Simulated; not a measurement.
NaGaO2 as one 4-atom ordering (R-3m) on the rocksalt lattice, relaxed with r2SCAN. Space group R-3m (No. 166), trigonal; a = 2.977 Å, c = 15.946 Å in the conventional setting, 10.20 Å³ an atom. Na is surrounded by 6 O at 2.35 Å; Ga is surrounded by 6 O at 2.02 Å; O is surrounded by 3 Ga at 2.02 Å and 3 Na at 2.35 Å.

The axes x, y and z are those of this cell:
```
Na Ga O
1.0
     1.48866    0.85948    5.31531
    -1.48866    0.85948    5.31531
     0.00000   -1.71896    5.31531
Na Ga O
1 1 2
Direct
  0.00000 0.00000 0.00000
  0.50000 0.50000 0.50000
  0.23275 0.23275 0.23275
  0.76725 0.76725 0.76725
```

Unstrained: The PBE gap is indirect, 3.378 eV (k = (0.100, 0.300, 0.300) to Γ), below the direct gap of 3.546 eV at Γ. r2SCAN gives an indirect gap of 4.042 eV, from k = (0.120, 0.297, 0.297) to Γ; the least direct gap is 4.222 eV at Γ. Meshes: PBE 10×10×10, r2SCAN 10×10×10. Strains are changes of length per length, and xy shears are angles. After each strain the atoms were relaxed again with r2SCAN within the symmetry that the strain leaves, so tilts or polar shifts that break it weren't tested; points keep the names that they have in the unstrained zone. Spin-unpolarised throughout. Whether this structure exists isn't addressed.

Question: Apply xy shear, engineering strain (angle) -0.75 %. How far does the gap move, against the unstrained cell?

Answer: r2SCAN: the gap goes from 4.042 to 4.027 eV (-0.015 eV); the edges go from (0.120, 0.297, 0.297) → Γ to (0.299, 0.120, 0.299) → Γ. The r2SCAN energy rises by 0.2 meV an atom.

Where an edge lies off the special points, it is a point of the mesh or the k point where a search put PBE's edge or least direct gap, reused for the other functionals, whose own edges may lie a little apart.

Coordinates of k points refer to the reciprocal vectors of the primitive cell of the runs.

Time and hardware: 6 timed runs behind this (inputs of 4 atoms) needed 6.5 s to 2.2 min of wall time each (median 25 s), on 2 to 4 threads of Arm Neoverse N1 (where recorded). Of these: PBE band structure, 6.5 s on 2 threads; r2SCAN single point (2 runs), 15 to 17 s each on 2 to 4 threads; r2SCAN relaxation, 33 s on 2 threads; PBE relaxation, 52 s on 2 threads. The times give a sense of scale, and aren't a controlled comparison. Some hosts were shared with other jobs. The program was a development build.
